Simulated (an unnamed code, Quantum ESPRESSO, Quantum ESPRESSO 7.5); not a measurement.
# 1T-GeCl2, 1 layer in a field-effect set-up

How rigid are the bands of 1T-GeCl2, 1 layer under field-effect doping?

Method: plane-wave DFT, LDA, GBRV ultrasoft pseudopotentials (geometry by the unnamed code with PAW datasets; geometry under PBE), in Quantum ESPRESSO 7.5.

## Step 1: The structure

The cell holds 3 atoms: 2 Cl and 1 Ge. Its edges and angles: a = 3.039 Å, b = 3.039 Å, c = 24.588 Å, α = 90.0°, β = 90.0°, γ = 120.0°. It derives from GeCl2. Vacuum lies along c.

This sheet is a model structure: its symmetry is held, and its stability is not tested here.

## Step 2: Relaxation with the unnamed code

The geometry comes first, from a plane-wave PAW code, so that the later runs on this slab share one structure.

input.yaml

```yaml
crystal:
  lattice:
    - [3.03854, 0.0, 0.0]
    - [-1.51927, 2.6314528304, 0.0]
    - [0.0, 0.0, 24.5883005154]
  atoms:
    - { symbol: Cl, position: [0.6666666667, 0.3333333333, 0.4473672344] }
    - { symbol: Ge, position: [0.0, 0.0, 0.5] }
    - { symbol: Cl, position: [0.3333333333, 0.6666666667, 0.5526327656] }
kpoints:
  mp_grid: { grid: [12, 12, 1] }
hamiltonian:
  xc: pbe
scf:
  occupations: { method: fermi_dirac, width: 0.05 }
  convergence: { dr2_threshold: 1.0e-08 }
efield:
  axis: 3
  dipole_correction: true
  ramp_position: 0.97
  ramp_width: 0.04
relax:
  f_tol: 0.01
  cell: { fix: [c, alpha, beta] }
output:
  write_potential: true
  write_density: true
  volumetric_format: npy
```

Run with:

```
dft run input.yaml --threads 4 --pin off --max-ram 8192MiB --backend cpu --events-out ev --progress --plain --runs-dir out
```

Numbers of over 12 decimals in the logs are rounded to 6 here.

The program printed:

```text
Warning: relax.cell: scf.convergence.dr2_threshold = 1e-8 eV is looser than the 3e-10 eV advised for a relaxation that steers and ends on the stress (1e-10 eV for each atom of the cell: 3). What an SCF threshold leaves in a stress goes as its square root, and in the free energy as the threshold itself, and one threshold admits the most on a small cell: [figures from the program's tests cut] Set scf.convergence.dr2_threshold to 3e-10 eV or tighter. The threshold is an SCF's pass mark: one that does not reach it within its budget of iterations ends unconverged, or closes short of it on a stop that the run arms, and scf.convergence.dr2_threshold's page says what that costs each kind of run
Engine: dft, aarch64-unknown-linux-gnu
Pseudopotentials: kind: paw
Pseudopotential: Cl, paw, valence charge 7, recommended cutoff 420 eV (normal), Cl.paw
Pseudopotential: Ge, paw, valence charge 14, recommended cutoff 420 eV (normal), Ge.paw
Functional definition: PBE
  parameter kappa = 0.804
  parameter beta = 0.066725
  exchange = pbe_x(kappa = kappa, mu = beta*pi^2/3)
  correlation = pbe_c(beta = beta)
Crystal: 3 atoms, lattice volume = 196.603 Å³
Basis set: ecut = 420 eV, 3815 PW (Γ), exchange–correlation on 48×48×360 points (8 copies of the dense FFT grid, shifted against one another)
Bands: 18, of which v1, the nominal top of the filled ones, is band 14 counted from 1 (13 counted from 0)
Symmetry: 6 space group operations
k-points: 19 of 144 (time reversal used)
Non-local potential: Cl, projectors of the file, l = 0: 2, l = 1: 2, l = 2: 2
Non-local potential: Ge, projectors of the file, l = 0: 2, l = 1: 2, l = 2: 3, l = 3: 1
PAW form: soft (Blöchl's): semilocal exchange-correlation on the pseudo side does not see the compensation charge
PAW one-centre angular grid: Cl, 110 points (default); XC on 64 Gauss nodes
PAW one-centre angular grid: Ge, 590 points (default); XC on 64 Gauss nodes
Initial density: superposition of atomic densities (neutral atoms: chi_scale 0, normalization atom), corrected by the library's trained network
Initial wavefunctions: pseudopotential atomic-orbital guess
Functional: x = pbe(κ = 0.804, μ = 0.219515), c = pbe(β = 0.066725)
SCF iter   1: F=—  HF=-6449.733397 eV  |F-HF|=—  |Δ(HF+E_count)|=         —  Δρ=4.55e-3  dr2=7.63e-2  ethr=1.77e-3  p=0.000 e·Å  D=3.96e-6 V/Å  ΔV_dip=-0.00 eV  dr2_dipole=2.24e-9  V_vac-E_F(+/−)=1.34/1.34 eV  ⟨swp⟩=11.0  Hψ=2525  notcnv=0
efield: sawtooth ramp at fractional position 0.9700 (set: `efield.ramp_position`, or a place that a band, a saddle search or an elastic batch's reference lends), width 0.0400; the density the first Hamiltonian is built on has a dipole p = 0.000 e·Å; the dipole correction subtracts the counter field D = 3.96e-6 V/Å, which shifts the + side's vacuum level by -0.00 eV against the − side's; the planar-averaged density in the ramp window peaks in size at 9.3e-6 e/Å³
preconditioner: auto → none  [insulator: Δε(μ)=0.805 eV  Ē_g=19.117 eV  σ=0.050 eV  W_gap=1.00  n_scr=14 (ndim 8)  ℏωp=14.0 eV  f_vac=0.752  D(μ)=0.00/eV (n_scr^D=0)  ε∞_Penn≈1.5]
SCF iter   2: F=—  HF=-6449.717327 eV  |F-HF|=—  |Δ(HF+E_count)|=   1.61e-2  Δρ=2.99e-3  dr2=3.05e-2  ethr=2.72e-4  p=0.000 e·Å  D=3.61e-5 V/Å  ΔV_dip=-0.00 eV  dr2_dipole=1.35e-8  V_vac-E_F(+/−)=2.09/2.09 eV  ⟨swp⟩=4.2  Hψ=1039  notcnv=0
SCF iter   3: F=—  HF=-6449.711056 eV  |F-HF|=—  |Δ(HF+E_count)|=   6.27e-3  Δρ=1.61e-3  dr2=3.34e-3  ethr=1.09e-4  p=-0.000 e·Å  D=-1.53e-5 V/Å  ΔV_dip=0.00 eV  dr2_dipole=4.67e-8  V_vac-E_F(+/−)=1.87/1.87 eV  ⟨swp⟩=2.6  Hψ=538  notcnv=0
SCF iter   4: F=—  HF=-6449.711046 eV  |F-HF|=—  |Δ(HF+E_count)|=   9.71e-6  Δρ=5.20e-4  dr2=2.88e-4  ethr=1.19e-5  p=0.000 e·Å  D=1.50e-4 V/Å  ΔV_dip=-0.00 eV  dr2_dipole=1.31e-6  V_vac-E_F(+/−)=1.98/1.98 eV  ⟨swp⟩=3.4  Hψ=671  notcnv=0
SCF iter   5: F=—  HF=-6449.711180 eV  |F-HF|=—  |Δ(HF+E_count)|=   1.34e-4  Δρ=1.35e-4  dr2=1.75e-4  ethr=1.03e-6  p=-0.001 e·Å  D=-7.01e-4 V/Å  ΔV_dip=0.02 eV  dr2_dipole=3.12e-5  V_vac-E_F(+/−)=2.02/2.00 eV  ⟨swp⟩=2.3  Hψ=649  notcnv=0
SCF iter   6: F=—  HF=-6449.711195 eV  |F-HF|=—  |Δ(HF+E_count)|=   1.54e-5  Δρ=1.17e-4  dr2=2.09e-4  ethr=6.25e-7  p=0.001 e·Å  D=7.92e-4 V/Å  ΔV_dip=-0.02 eV  dr2_dipole=3.85e-5  V_vac-E_F(+/−)=2.01/2.03 eV  ⟨swp⟩=2.0  Hψ=419  notcnv=0
SCF iter   7: F=—  HF=-6449.711179 eV  |F-HF|=—  |Δ(HF+E_count)|=   1.64e-5  Δρ=4.05e-5  dr2=1.92e-5  ethr=6.25e-7  p=0.000 e·Å  D=2.40e-4 V/Å  ΔV_dip=-0.01 eV  dr2_dipole=3.52e-6  V_vac-E_F(+/−)=2.02/2.02 eV  ⟨swp⟩=1.4  Hψ=350  notcnv=0
SCF iter   8: F=—  HF=-6449.711185 eV  |F-HF|=—  |Δ(HF+E_count)|=   5.73e-6  Δρ=7.86e-6  dr2=4.55e-7  ethr=6.87e-8  p=0.000 e·Å  D=2.71e-5 V/Å  ΔV_dip=-0.00 eV  dr2_dipole=6.20e-8  V_vac-E_F(+/−)=2.02/2.02 eV  ⟨swp⟩=1.9  Hψ=413  notcnv=0
SCF iter   9: F=—  HF=-6449.711199 eV  |F-HF|=—  |Δ(HF+E_count)|=   1.45e-5  Δρ=2.18e-6  dr2=9.27e-9  ethr=3.57e-11  p=0.000 e·Å  D=1.29e-5 V/Å  ΔV_dip=-0.00 eV  dr2_dipole=1.24e-9  V_vac-E_F(+/−)=2.02/2.02 eV  ⟨swp⟩=9.9  Hψ=3040  notcnv=0
SCF iter  10: F=-6449.711199 eV  HF=-6449.711199 eV  |F-HF|=9.30e-10  |Δ(HF+E_count)|=   3.50e-9  Δρ=7.40e-7  dr2=5.29e-10  ethr=3.31e-11  p=0.000 e·Å  D=3.83e-6 V/Å  ΔV_dip=-0.00 eV  dr2_dipole=5.25e-13  V_vac-E_F(+/−)=2.02/2.02 eV  ⟨swp⟩=7.7  Hψ=2452  notcnv=0
SCF 1 converged in 10 iterations: F = -6449.711199 eV  dr2 = 5.29e-10
  greatest PAW one-centre occupation: 0.999 electrons in one spin orbital (limit 2), on the Ge atom at site 1 (counted from 0), in its partial waves of l = 2
relax step   1: F+E_penalty+E_count = -6449.71119935 eV  Δ(F+E_penalty+E_count) = +0.000e0 eV  max|allowed force component| = 7.425e0 eV/Å  Δτ_max = 0.0000 Å  P = +19.224 GPa  Ω = 196.603 Å³  fix = [c, alpha, beta]  reactions: c +15.662 GPa  (10 SCF iters, accepted)
Crystal: 3 atoms, lattice volume = 216.688 Å³
Basis set: ecut = 420 eV, 4283 PW (Γ), exchange–correlation on 48×48×360 points (8 copies of the dense FFT grid, shifted against one another)
Initial density: handed on by an earlier stage of this run
Initial wavefunctions: those handed on with the density
iter 1 solved again at ethr=1.03e-3 eV; its pass at ethr=3.10e-3 eV (dr2=2.87e-1 eV) is discarded
SCF iter   1: F=—  HF=-6453.682175 eV  |F-HF|=—  |Δ(HF+E_count)|=         —  Δρ=7.02e-3  dr2=2.88e-1  ethr=1.03e-3  p=0.000 e·Å  D=3.74e-6 V/Å  ΔV_dip=-0.00 eV  dr2_dipole=3.23e-11  V_vac-E_F(+/−)=2.82/2.82 eV  ⟨swp⟩=1.3  Hψ=2405  notcnv=0
[...]
relax step   9: F+E_penalty+E_count = -6456.26069460 eV  Δ(F+E_penalty+E_count) = -6.031e-2 eV  max|allowed force component| = 3.341e-2 eV/Å  Δτ_max = 0.0431 Å  P = +0.263 GPa  Ω = 309.378 Å³  energy of the carried Pulay correction = -3.190e-4 eV  fix = [c, alpha, beta]  reactions: c -0.051 GPa  (8 SCF iters, accepted)
relax step  10: F+E_penalty+E_count = -6456.28732146 eV  Δ(F+E_penalty+E_count) = -2.663e-2 eV  max|allowed force component| = 5.324e-4 eV/Å  Δτ_max = 0.0860 Å  P = -0.054 GPa  Ω = 334.236 Å³  energy of the carried Pulay correction = -1.169e-3 eV  fix = [c, alpha, beta]  reactions: c -0.000 GPa  (8 SCF iters, accepted)
relax step  11: F+E_penalty+E_count = -6456.28847018 eV  Δ(F+E_penalty+E_count) = -1.149e-3 eV  max|allowed force component| = 8.688e-3 eV/Å  Δτ_max = 0.0105 Å  P = +0.008 GPa  Ω = 330.300 Å³  energy of the carried Pulay correction = -1.037e-3 eV  fix = [c, alpha, beta]  reactions: c +0.014 GPa  (7 SCF iters, accepted)
Basis set: ecut = 420 eV, 6527 PW (Γ), exchange–correlation on 54×54×360 points (8 copies of the dense FFT grid, shifted against one another)
iter 1 solved again at ethr=5.02e-7 eV; its pass at ethr=3.10e-3 eV (dr2=1.41e-4 eV) is discarded
SCF iter   1: F=—  HF=-6456.255634 eV  |F-HF|=—  |Δ(HF+E_count)|=         —  Δρ=7.02e-4  dr2=5.05e-5  ethr=5.02e-7  p=0.000 e·Å  D=2.49e-6 V/Å  ΔV_dip=-0.00 eV  dr2_dipole=5.47e-11  V_vac-E_F(+/−)=5.66/5.66 eV  ⟨swp⟩=3.0  Hψ=2938  notcnv=0
efield: sawtooth ramp at fractional position 0.9700 (set: `efield.ramp_position`, or a place that a band, a saddle search or an elastic batch's reference lends), width 0.0400; the density the first Hamiltonian is built on has a dipole p = 0.000 e·Å; the dipole correction subtracts the counter field D = 2.49e-6 V/Å, which shifts the + side's vacuum level by -0.00 eV against the − side's; the planar-averaged density in the ramp window peaks in size at 6.4e-6 e/Å³
preconditioner: auto → none  [insulator: Δε(μ)=2.615 eV  Ē_g=10.333 eV  σ=0.050 eV  W_gap=1.00  n_scr=14 (ndim 8)  ℏωp=8.7 eV  f_vac=0.744  D(μ)=0.00/eV (n_scr^D=0)  ε∞_Penn≈1.7]
SCF iter   2: F=—  HF=-6456.278722 eV  |F-HF|=—  |Δ(HF+E_count)|=   2.31e-2  Δρ=3.53e-4  dr2=2.50e-5  ethr=1.80e-7  p=0.000 e·Å  D=6.36e-6 V/Å  ΔV_dip=-0.00 eV  dr2_dipole=3.14e-10  V_vac-E_F(+/−)=5.66/5.67 eV  ⟨swp⟩=2.2  Hψ=593  notcnv=0
SCF iter   3: F=—  HF=-6456.286096 eV  |F-HF|=—  |Δ(HF+E_count)|=   7.37e-3  Δρ=1.83e-4  dr2=5.16e-6  ethr=8.94e-8  p=-0.000 e·Å  D=-2.45e-6 V/Å  ΔV_dip=0.00 eV  dr2_dipole=1.48e-9  V_vac-E_F(+/−)=5.66/5.66 eV  ⟨swp⟩=2.0  Hψ=535  notcnv=0
SCF iter   4: F=—  HF=-6456.289247 eV  |F-HF|=—  |Δ(HF+E_count)|=   3.15e-3  Δρ=4.20e-5  dr2=3.46e-7  ethr=1.84e-8  p=0.000 e·Å  D=1.94e-5 V/Å  ΔV_dip=-0.00 eV  dr2_dipole=1.03e-8  V_vac-E_F(+/−)=5.66/5.66 eV  ⟨swp⟩=2.2  Hψ=556  notcnv=0
SCF iter   5: F=—  HF=-6456.289522 eV  |F-HF|=—  |Δ(HF+E_count)|=   2.76e-4  Δρ=7.83e-6  dr2=9.64e-7  ethr=1.24e-9  p=-0.000 e·Å  D=-5.81e-5 V/Å  ΔV_dip=0.00 eV  dr2_dipole=1.58e-7  V_vac-E_F(+/−)=5.66/5.66 eV  ⟨swp⟩=2.8  Hψ=742  notcnv=0
SCF iter   6: F=—  HF=-6456.289528 eV  |F-HF|=—  |Δ(HF+E_count)|=   5.38e-6  Δρ=2.73e-6  dr2=1.06e-7  ethr=1.24e-9  p=0.000 e·Å  D=2.35e-5 V/Å  ΔV_dip=-0.00 eV  dr2_dipole=1.65e-8  V_vac-E_F(+/−)=5.66/5.66 eV  ⟨swp⟩=2.2  Hψ=466  notcnv=0
SCF iter   7: F=-6456.289528 eV  HF=-6456.289528 eV  |F-HF|=1.34e-7  |Δ(HF+E_count)|=   4.73e-7  Δρ=7.10e-7  dr2=3.93e-9  ethr=3.57e-11  p=0.000 e·Å  D=6.82e-6 V/Å  ΔV_dip=-0.00 eV  dr2_dipole=4.67e-10  V_vac-E_F(+/−)=5.66/5.66 eV  ⟨swp⟩=10.3  Hψ=2472  notcnv=0
SCF 12 converged in 7 iterations: F = -6456.289528 eV  dr2 = 3.93e-9
relax step  12: F+E_penalty+E_count = -6456.28952820 eV  Δ(F+E_penalty+E_count) = -1.058e-3 eV  max|allowed force component| = 8.568e-3 eV/Å  Δτ_max = 0.0000 Å  P = +0.011 GPa  Ω = 330.300 Å³  fix = [c, alpha, beta]  reactions: c +0.012 GPa  stress off target by 1.03e-2 GPa on what of the cell is left free  SCF on the basis re-selected at this cell (its energy is not comparable with the rows above)  (7 SCF iters)
basis re-selected at this cell: Δ(F+E_penalty+E_count) = -1.058e-3 eV, ΔP = +0.003 GPa vs the last step (what re-selecting the basis moved, of the pressure what is left beyond the Pulay correction that the steps carried, after the strain that the cell walked since its last selection, with what the two solves' SCF thresholds leave and, on support functions, any second-order correction that the steps lacked; it is no measure of the basis error at this ecutwfc). The dense FFT grid was sized anew with the basis: this SCF ran on 27×27×180 points, the steps before it on 25×25×180, so part of this shift can come from that change (see relax.cell in the input reference). [rest of the remark cut]
WARN: The output density's exchange-correlation potential varies sharply where the density is thin. Do not read a vacuum level from v_tot or v_xc, or from such a field of the output density. On a cell that repeats whose density bears no net charge and no dipole along the vacuum's axis use v_es (v_loc + v_h of the components); under efield.dipole_correction with no amplitude use v_es + v_field, which holds any externa [...]
SCF converged after 7 iterations
Free energy (F): -6456.289528 eV
Harris-Foulkes:  -6456.289528 eV  (|F-HF|=1.34e-7)
Internal energy: -6456.289528 eV  (E = F + TS)
E sigma→0 (E₀):  -6456.289528 eV
Fermi energy:    -3.301693 eV
Dipole field:    D = -0.000016 V/Å  (p = -0.000029 e·Å, saw-weighted, corrected)
Work function:   Φ+ = 5.6605 eV   Φ− = 5.6601 eV
Levels:          The Fermi level and band energies are counted from a zero that moves with the ramp; work functions are not
--- Per-component energies (eV) ---
  E_band       = -463.108527
  E_kinetic    = 428.166677
  E_local      = -18205.124245  (includes V_loc(G=0)·N_el)
  E_nonlocal   = 468.159485
  E_hartree    = 8721.325098
  E_xc         = -288.255244
  E_vxc        = -306.078837  (∫ρ·V_xc dr)
  E_paw        = -3329.785899  (= ΣΔE_a)
  E_vpaw       = -290.884145  (= ΣTr[D̂ρ^β])
  E_aug_tail   = 0.000523  (compensation charges beyond the density's cutoff)
  E_efield     = 0.000000  (sawtooth field / dipole correction)
  E_vefield    = 0.000109  (∫n·V_field dr)
  E_ewald      = 5749.224077
  E_smearing   = -0.000000  (= −TS)
  E_closure    = -0.000000  (closes the sum)
  Σ components = -6456.289528   (vs F -6456.289528, Δ=0.00e0)
--- Forces (eV/Å), atoms counted from 1 ---
  atom   1  Cl     0.00000000     0.00000000    -0.00848625
  atom   2  Ge     0.00000000     0.00000000    -0.00008408
  atom   3  Cl    -0.00000000    -0.00000000     0.00856677
  max |Σ_I F_I| component: 3.56e-6 eV/Å
--- Stress (GPa, compression-positive) ---
        0.010261       0.000000       0.000000
        0.000000       0.010261       0.000000
        0.000000       0.000000       0.012206
  P = ⅓ Tr σ = 0.0109 GPa (0.109 kbar)
--- Band table (eV; the first three rows and the last of 19) ---
  k-point 0: bands = [... 10 lower, -6.3689, -6.3689, -6.3195, -5.3194, -2.0576, -0.6378, -0.6378, 1.8730]
  k-point 1: bands = [... 10 lower, -6.4576, -6.3104, -6.2866, -5.1315, -1.8475, -0.6987, -0.5643, 1.9990]
  k-point 2: bands = [... 10 lower, -6.7322, -6.3013, -6.2451, -4.8912, -1.4551, -0.6518, -0.3782, 2.2435]
  k-point 18: bands = [... 10 lower, -7.7277, -6.3784, -6.3784, -4.6702, -0.0130, -0.0130, 0.3355, 4.0353]
--- Relaxed structure (10 steps of the walk, 10 accepted, 2 SCFs on fresh bases) ---
  F+E_penalty+E_count = -6456.28952820 eV   max|allowed force component| = 8.568e-3 eV/Å   (the final SCF, on the basis selected at the relaxed cell)
  cell:  # Å, volume = 330.3003 Å³
    - [3.938446, 3.330321345235847e-17, 0]
    - [-1.969223, 3.410794, 0]
    - [0, 0, 24.5883005154]
  atoms:
    - { symbol: Cl, position: [0.666667, 0.333333, 0.440253] }
    - { symbol: Ge, position: [0, 0, 0.500000] }
    - { symbol: Cl, position: [0.333333, 0.666667, 0.559747] }
```

Wall time 28 s (4 threads of Arm Neoverse V1, shared host); peak memory 0.6 GiB; 1.8 min of CPU time.

Relaxation path:

```tsv
step	energy less that of the first step (eV)	largest force component (eV/Å)	pressure (GPa)	volume (Å³)
1	0.0000	7.4251	19.22	196.60
2	-3.9220	3.7518	9.74	216.69
3	-5.6704	1.0214	3.77	237.62
4	-6.1355	0.3247	1.74	259.48
5	-6.3333	0.0450	0.49	281.97
6	-6.3599	0.0104	-0.11	295.47
7	-6.3601	0.0023	-0.05	294.34
8*	-6.4892	0.0022	0.57	294.34
9	-6.5495	0.0334	0.26	309.38
10	-6.5761	0.0005	-0.05	334.24
11	-6.5773	0.0087	0.01	330.30
12*	-6.5783	0.0086	0.01	330.30
```

Relaxation steps marked * repeat the geometry before them on a plane-wave basis chosen anew for their cell, so energy and pressure can jump there.

```tsv
cell as run	before	after	change
a (Å)	3.039	3.938	+29.6 %
b (Å)	3.039	3.938	+29.6 %
```

The atoms that moved most (Å, along periodic axes as changes of fractional coordinates times the final cell, across vacuum about the mean position):

```tsv
atom	dx	dy	dz	length
Cl1	0.000	0.000	-0.175	0.175
Cl3	0.000	0.000	0.175	0.175
```

Final coordinates:

```xyz
3
Lattice="3.9384 0.0000 0.0000 -1.9692 3.4108 0.0000 0.0000 0.0000 24.5883" Properties=species:S:1:pos:R:3
Cl    1.9692    1.1369   10.8251
Ge    0.0000    0.0000   12.2942
Cl    0.0000    2.2739   13.7632
```

This step gave:

| Property | Result |
| --- | --- |
| free energy | -6456.2895 eV |
| Fermi energy | -3.302 eV |
| gap by band count | 2.613 eV |
| symmetry operations | 6 |
| dipole along the normal | -2.88e-5 e·Å |
| vacuum level at the upper face over a Fermi level inside the gap | 5.660 eV |
| vacuum level at the lower face over a Fermi level inside the gap | 5.660 eV |

[end of part 1 of 7]

[Logs are printed without paths, hosts, clocks, repeated set-up lines and the standing remarks that a program may print on its own settings, such as how far it seeks lower states.]

[Hosts, paths, dates, database ids (printed as entryN), source tags and the programs' standing remarks are cut or masked in the printed files.]

[Maps of the electrostatic potential energy from the unnamed code leave out the sawtooth potential of an applied field or a dipole correction, so their vacuum need not be flat; planar profiles and work functions include it.]
